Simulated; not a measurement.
NiO: the change of pressure with volume scale

Periodic Kohn-Sham DFT of a crystal at fixed atoms, scaled to volume_scale times the given cell; pressure positive in compression, energy less spherical unpolarised free atoms, largest_vzz the field gradient of largest size among the nuclei. The results are calculated, by an electronic-structure code.

The cell before it is scaled or strained (space group F-43m, No. 216):
```
CELL_PARAMETERS angstrom
0.00000 2.24070 2.24070
2.24070 0.00000 2.24070
2.24070 2.24070 0.00000
ATOMIC_POSITIONS crystal
Ni 0.00000 0.00000 0.00000
O 0.25000 0.25000 0.25000
```

Settings of every row: method frozen-core PAW; functional PBE; relativity scalar; k mesh 14x14x14; filling fermi-dirac; smearing width 0.03 eV; wave cutoff 420 eV; paw set soft_2.

Atom:
| element | start moment (bohr magneton) |
| --- | --- |
| Ni | 1.5 |
| O | 0 |

Limits: semilocal functional can close the gap of open d or f salts; the cell comes from a prototype or a list of computed structures and needn't be the stable phase; with one magnetic atom in the cell only parallel moments are possible.

| row | volume scale | V (Å³/atom) | pressure (GPa) | cell moment (bohr magneton) |
| --- | --- | --- | --- | --- |
| 1 | 0.95 | 10.687 | 8.137 | 1.837 |
| 2 | 0.975 | 10.969 | 3.798 | 1.891 |
| 3 | 1 | 11.25 | 0.004 | 1.937 |
| 4 | 1.025 | 11.531 | ? | ? |
| 5 | 1.05 | 11.812 | -6.367 | 1.987 |

Question: what pressure should row 4 give?

Worked fit of pressure. Take u = (V_r/V)^(2/3) − 1 with V_r = 11.11 Å³ an atom, which is twice the finite (Eulerian) strain; such expansions in the strain, on which the Birch-Murnaghan equation of state is built, carry the rest volume and the bulk modulus. The shown rows have u = 0.02622, 0.00855, -0.00831, -0.04002. Least squares give pressure = 1.8375 + 226.187 × u + 530.25 × u² GPa; a straight line predicts inner rows, each left out in turn, worse (root mean square 0.36 against 0.025 GPa). The rows lie off it by 0.004, -0.012, 0.009, -0.002 (root mean square 0.0078 GPa). The pressure vanishes at u = -0.0083, or V = 11.25 Å³ an atom, and there the bulk modulus at fixed shape and fractions is B = −V dP/dV = (2/3)(1 + u) dP/du = 144 GPa. The withheld row has u = -0.02449, so the fit gives 1.8375 + 226.187 × (-0.02449) + 530.25 × (-0.02449)² = -3.384 GPa.

The calculation gave -3.364 GPa. The fit lies 0.020 GPa (0.14 % of the column's range) below it; its largest miss of a shown row is 0.012 GPa.

The other values of row 4: cell moment 1.969 bohr magneton.

Run times: 5 timed runs behind this (inputs of 2 atoms) needed 9.7 to 27 s of wall time each (median 10 s), on one thread (processor not recorded). The program was a development build.
